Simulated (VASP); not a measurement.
# YSb in VASP: one cell, several levels of theory, part 2 of 2

The system is YSb, a lower-symmetry cell derived from the zincblende prototype, a generated structure that needn't be the ground state.

VASP 6.6.1, plane waves, PAW.

### 3 Single point with r2SCAN

The input, INCAR:

```
ENCUT = 520.000000
SIGMA = 0.010000
EDIFF = 1.00e-07
ALGO = Normal
METAGGA = R2SCAN
PREC = Accurate
IBRION = -1
ISIF = 2
ISMEAR = 0
NBANDS = 15
NELM = 120
NSW = 0
LASPH = .TRUE.
LCHARG = .FALSE.
LWAVE = .FALSE.
LREAL = .FALSE.
```

The input, KPOINTS:

```
KPOINTS created by Atomic Simulation Environment
0
Gamma
6 6 6
0 0 0
```

The input, KPOINTS_OPT:

```
special points
6
Reciprocal
0.0000000000 0.0000000000 0.0000000000 1
-0.5000000000 -0.5000000000 0.0000000000 1
-0.3750000000 -0.3750000000 0.2500000000 1
-0.3750000000 0.0000000000 0.3750000000 1
0.0000000000 0.0000000000 0.5000000000 1
-0.5000000000 -0.2500000000 0.2500000000 1
```

The input, POSCAR:

```
Y  Sb
 1.0000000000000000
     0.0790763205000000    3.4682596704000002    3.4682596704000002
     3.4682596704000002    0.0790763205000000    3.4682596704000002
     3.5473359909000002    3.5473359909000002    0.0000000000000000
 Y   Sb
   1   1
Cartesian
 -0.0000000000000000 -0.0000000000000000  0.0349567355184107
  1.7736679954500001  1.7736679954500001  1.6991730996815892
```

On the command line:

```sh
$ mpirun -np 1 vasp_std
```

Printed to the terminal (iteration lines stand in OSZICAR):

```text
POSCAR found type information on POSCAR Y Sb
 POSCAR found :  2 types and       2 ions
 -----------------------------------------------------------------------------
|                                                                             |
|                                                                             |
|     You enforced a specific xc type in the INCAR file but a different       |
|     I HOPE YOU KNOW WHAT YOU ARE DOING!                                     |
|                                                                             |
 -----------------------------------------------------------------------------

 LDA part: xc-table for (None), standard interpolation
 POSCAR, INCAR and KPOINTS ok, starting setup
 FFT: planning ... GRIDC
 FFT: planning ... GRID_SOFT
 FFT: planning ... GRID
 WAVECAR not read
 entering main loop
 Start KPOINTS_OPT (optional k-point list driver)
k-point batch [1-6\6]
```

OSZICAR:

```text
N       E                     dE             d eps       ncg     rms          rms(c)
DAV:   1     0.160277365897E+02    0.16028E+02   -0.69531E+03  1380   0.940E+02
DAV:   2    -0.478896439525E+02   -0.63917E+02   -0.59625E+02  1779   0.189E+02
DAV:   3    -0.520785807639E+02   -0.41889E+01   -0.40882E+01  2334   0.350E+01
DAV:   4    -0.522206897668E+02   -0.14211E+00   -0.14190E+00  1611   0.683E+00
DAV:   5    -0.522245550217E+02   -0.38653E-02   -0.38647E-02  2104   0.990E-01    0.225E+01
DAV:   6    -0.477789408909E+02    0.44456E+01   -0.25964E+00  1954   0.945E+00    0.161E+01
DAV:   7    -0.477593922866E+02    0.19549E-01   -0.18129E+00  1758   0.752E+00    0.474E+00
DAV:   8    -0.476927479536E+02    0.66644E-01   -0.15592E-01  1520   0.256E+00    0.177E+00
DAV:   9    -0.476842726826E+02    0.84753E-02   -0.66859E-02  1730   0.148E+00    0.409E-01
DAV:  10    -0.476842419948E+02    0.30688E-04   -0.24672E-03  1709   0.347E-01    0.917E-02
DAV:  11    -0.476844200625E+02   -0.17807E-03   -0.22256E-04  1772   0.115E-01    0.525E-02
DAV:  12    -0.476844630052E+02   -0.42943E-04   -0.59704E-05  1590   0.633E-02    0.200E-02
DAV:  13    -0.476844647402E+02   -0.17350E-05   -0.44342E-06  1940   0.139E-02    0.104E-02
DAV:  14    -0.476844646067E+02    0.13345E-06   -0.20210E-07  1528   0.268E-03    0.349E-03
DAV:  15    -0.476844644150E+02    0.19174E-06   -0.16385E-07  1543   0.297E-03    0.445E-04
DAV:  16    -0.476844644012E+02    0.13827E-07   -0.15023E-08   760   0.961E-04
   1 F= -.47684464E+02 E0= -.47684464E+02  d E =-.553064-161
       N       E                     dE             ncg
DAV:   1     0.747609330679E+03   -0.32128E+04      180
DAV:   2     0.371181065182E+03   -0.37643E+03      236
DAV:   3     0.347614186975E+03   -0.23567E+02      293
DAV:   4     0.346993011827E+03   -0.62118E+00      244
DAV:   5     0.346977572018E+03   -0.15440E-01      262
DAV:   6     0.346977455748E+03   -0.11627E-03      258
DAV:   7     0.346977453632E+03   -0.21154E-05      283
DAV:   8     0.346977453610E+03   -0.22153E-07      211
```

Parts of OUTCAR:

```text
k-points           NKPTS =     46   k-points in BZ     NKDIM =     46   number of bands    NBANDS=     15

   NELECT =      16.0000    total number of electrons

   dimension x,y,z NGX =    36 NGY =   36 NGZ =   40
   dimension x,y,z NGXF=    72 NGYF=   72 NGZF=   80

  energy-cutoff  :      520.00
  volume of cell :       83.39
      direct lattice vectors                 reciprocal lattice vectors
     0.079076321  3.468259670  3.468259670    -0.147528165  0.147528165  0.144164523
     3.468259670  0.079076321  3.468259670     0.147528165 -0.147528165  0.144164523
     3.547335991  3.547335991  0.000000000     0.140950843  0.140950843 -0.144164523

 k-points in reciprocal lattice and weights: KPOINTS created by Atomic Simulation Env
   0.00000000  0.00000000  0.00000000       0.005
   0.16666667 -0.00000000  0.00000000       0.019
   0.33333333  0.00000000  0.00000000       0.019
   0.50000000 -0.00000000  0.00000000       0.009
   0.16666667  0.16666667  0.00000000       0.009
   0.33333333  0.16666667  0.00000000       0.019
   0.50000000  0.16666667  0.00000000       0.019
  -0.33333333  0.16666667  0.00000000       0.019
[... 38 more k-points ...]

 E-fermi :   1.8232

 k-point     1 :       0.0000    0.0000    0.0000
  band No.  band energies     occupation
      1     -42.2928      2.00000
      2     -21.5925      2.00000
      3     -21.5900      2.00000
      4     -21.5871      2.00000
      5      -6.6533      2.00000
      6       0.8863      2.00000
      7       0.9895      2.00000
      8       1.1123      2.00000
      9       4.6668      0.00000
     10       4.6842      0.00000
     11       4.8686      0.00000
     12       7.9664      0.00000
     13       8.0922      0.00000
     14       8.2476      0.00000
     15       8.7982      0.00000

 k-point     2 :       0.1667   -0.0000    0.0000
  band No.  band energies     occupation
      1     -42.2924      2.00000
      2     -21.6013      2.00000
      3     -21.5920      2.00000
      4     -21.5884      2.00000
      5      -6.5171      2.00000
      6       0.6441      2.00000
      7       0.9639      2.00000
      8       1.0889      2.00000
      9       4.5587      0.00000
     10       4.5845      0.00000
     11       5.6250      0.00000
     12       7.0687      0.00000
     13       7.8676      0.00000
     14       7.9964      0.00000
     15       8.7793      0.00000

 k-point     3 :       0.3333    0.0000    0.0000
  band No.  band energies     occupation
      1     -42.2917      2.00000
      2     -21.6196      2.00000
      3     -21.5951      2.00000
      4     -21.5911      2.00000
      5      -6.2269      2.00000
      6       0.0771      2.00000
      7       1.1003      2.00000
      8       1.1672      2.00000
      9       4.5823      0.00000
     10       4.7028      0.00000
     11       5.3574      0.00000
     12       6.6333      0.00000
     13       6.8310      0.00000
     14       7.1153      0.00000
     15       9.1358      0.00000

 k-point     4 :       0.5000   -0.0000    0.0000
  band No.  band energies     occupation
      1     -42.2913      2.00000
      2     -21.6288      2.00000
      3     -21.5966      2.00000
      4     -21.5924      2.00000
      5      -6.0715      2.00000
      6      -0.1319      2.00000
      7       1.1552      2.00000
      8       1.1914      2.00000
      9       4.6919      0.00000
     10       4.8437      0.00000
     11       5.0684      0.00000
     12       6.1180      0.00000
     13       6.3404      0.00000
     14       6.6283      0.00000
     15      10.3647      0.00000

 k-point     5 :       0.1667    0.1667    0.0000
  band No.  band energies     occupation
      1     -42.2923      2.00000
      2     -21.5992      2.00000
      3     -21.5954      2.00000
      4     -21.5903      2.00000
      5      -6.4772      2.00000
      6       0.4960      2.00000
      7       0.9767      2.00000
      8       1.2067      2.00000
      9       4.2033      0.00000
     10       4.8300      0.00000
     11       5.8975      0.00000
     12       7.2229      0.00000
     13       7.3049      0.00000
     14       7.6015      0.00000
     15       8.5241      0.00000

 k-point     6 :       0.3333    0.1667    0.0000
  band No.  band energies     occupation
      1     -42.2918      2.00000
      2     -21.6132      2.00000
      3     -21.5980      2.00000
      4     -21.5933      2.00000
      5      -6.2398      2.00000
      6       0.1429      2.00000
      7       1.1014      2.00000
      8       1.1771      2.00000
      9       4.0547      0.00000
     10       4.9252      0.00000
     11       5.5374      0.00000
     12       6.4784      0.00000
     13       6.8359      0.00000
     14       7.6432      0.00000
     15       9.0353      0.00000

 k-point     7 :       0.5000    0.1667    0.0000
  band No.  band energies     occupation
      1     -42.2912      2.00000
      2     -21.6252      2.00000
      3     -21.6014      2.00000
      4     -21.5943      2.00000
      5      -6.0310      2.00000
      6       0.0198      2.00000
      7       0.9639      2.00000
      8       1.2021      2.00000
      9       4.2403      0.00000
     10       4.7741      0.00000
     11       4.8913      0.00000
     12       6.0644      0.00000
     13       6.5727      0.00000
     14       7.4356      0.00000
     15       9.9083      0.00000

 k-point     8 :      -0.3333    0.1667    0.0000
  band No.  band energies     occupation
      1     -42.2913      2.00000
      2     -21.6244      2.00000
      3     -21.6010      2.00000
      4     -21.5924      2.00000
      5      -6.0757      2.00000
      6       0.0710      2.00000
      7       0.9006      2.00000
      8       1.2032      2.00000
      9       4.3855      0.00000
     10       4.6492      0.00000
     11       5.0949      0.00000
     12       6.2365      0.00000
     13       6.8056      0.00000
     14       7.3657      0.00000
     15       9.2753      0.00000

 k-point     9 :      -0.1667    0.1667    0.0000
  band No.  band energies     occupation
      1     -42.2919      2.00000
      2     -21.6127      2.00000
      3     -21.5960      2.00000
      4     -21.5895      2.00000
      5      -6.3241      2.00000
      6       0.3078      2.00000
      7       1.0217      2.00000
      8       1.0881      2.00000
      9       4.2533      0.00000
     10       4.8011      0.00000
     11       5.9914      0.00000
     12       6.6525      0.00000
     13       6.9910      0.00000
     14       7.7575      0.00000
     15       8.6780      0.00000

 k-point    10 :       0.3333    0.3333    0.0000
  band No.  band energies     occupation
      1     -42.2915      2.00000
      2     -21.6173      2.00000
      3     -21.6011      2.00000
      4     -21.5968      2.00000
      5      -6.1000      2.00000
      6      -0.1187      2.00000
      7       1.2094      2.00000
      8       1.4587      2.00000
      9       3.4827      0.00000
     10       5.1604      0.00000
     11       5.5270      0.00000
     12       5.9432      0.00000
     13       6.0372      0.00000
     14       7.8456      0.00000
     15       9.2439      0.00000

 k-point    11 :       0.5000    0.3333    0.0000
  band No.  band energies     occupation
      1     -42.2911      2.00000
      2     -21.6231      2.00000
      3     -21.6059      2.00000
      4     -21.5982      2.00000
      5      -5.9440      2.00000
      6      -0.1213      2.00000
      7       1.2228      2.00000
      8       1.3060      2.00000
      9       3.4497      0.00000
     10       4.6939      0.00000
     11       5.0587      0.00000
     12       5.7764      0.00000
     13       6.0458      0.00000
     14       8.5954      0.00000
     15       9.7458      0.00000

 k-point    12 :      -0.3333    0.3333    0.0000
  band No.  band energies     occupation
      1     -42.2910      2.00000
      2     -21.6236      2.00000
      3     -21.6090      2.00000
      4     -21.5960      2.00000
      5      -5.9329      2.00000
      6       0.2859      2.00000
      7       0.5583      2.00000
      8       1.3001      2.00000
      9       3.7056      0.00000
     10       4.5812      0.00000
     11       5.0024      0.00000
     12       6.0552      0.00000
     13       6.3183      0.00000
     14       8.5584      0.00000
     15       9.4080      0.00000

[... the tables of k-points 13 to 46 left out ...]

  Total        0.0215992      0.0215992     -0.0179254     -0.1841465      0.0000000      0.0000000
  in kB        0.4149619      0.4149619     -0.3443819     -3.5378150      0.0000000      0.0000000
  external PRESSURE =       0.1618473 kB  Pullay stress =       0.0000000 kB

 POSITION                                       TOTAL-FORCE (eV/Angst)
 -----------------------------------------------------------------------------------
      3.54734      3.54734      0.03496         0.000000      0.000000      0.000935
      1.77367      1.77367      1.69917        -0.000000     -0.000000     -0.000935
 -----------------------------------------------------------------------------------
    total drift:                               -0.000001     -0.000001     -0.000802

  FREE ENERGIE OF THE ION-ELECTRON SYSTEM (eV)
  ---------------------------------------------------
  free  energy   TOTEN  =       -47.6844644012 eV

  energy  without entropy=      -47.6844644012  energy(sigma->0) =      -47.68446440
```

Hardware: 1 MPI rank of Intel Xeon Platinum 8488C, shared host.

The levels at the points of KPOINTS_OPT are read from vasprun.xml.

Band energies at the special points (eV, zero at the top of v, the last band that the electrons fill by count):

```
point    v−1      v     c   c+1
    Γ  -0.64  -0.52  3.03  3.05
    X  -0.27   0.00  1.59  2.97
    U  -0.87  -0.08  1.76  3.11
    K  -0.81  -0.20  1.80  3.08
    L  -0.37  -0.31  2.98  3.22
    W  -1.21  -0.22  1.69  2.91
```

The r2SCAN gap is 1.59 eV, direct at X. Pressure: 0.02 GPa; the forces vanish within 0.01 eV/Å.

### 4 Summary

What follows sums up all 2 parts.

```
 level  gap (eV)  pressure (GPa)  unnamed: gap (eV)  unnamed: pressure (GPa)
   PBE      1.30            0.24              1.32                    0.19
r2SCAN      1.59            0.02              1.60                   -0.05
```

The gap spans 1.30 eV (PBE) to 1.59 eV (r2SCAN). Spin-orbit coupling is left out, though the cell holds Sb (Z = 51); in an element this heavy it can shift bands and gaps by tenths of an eV. The two programs agree on the gap within 0.02 eV, far less than the spread between functionals. Datasets and cutoffs are each program's own. VASP's cell holds 16 valence electrons and the unnamed code's 26.

Wall-clock times with 2 atoms in the input: PBE single point, 80 s; r2SCAN single point, 3.6 min. They ran on one MPI rank of Intel Xeon Platinum 8488C. Each time covers all that its run computed. The machines were shared with other jobs, which can slow a run.
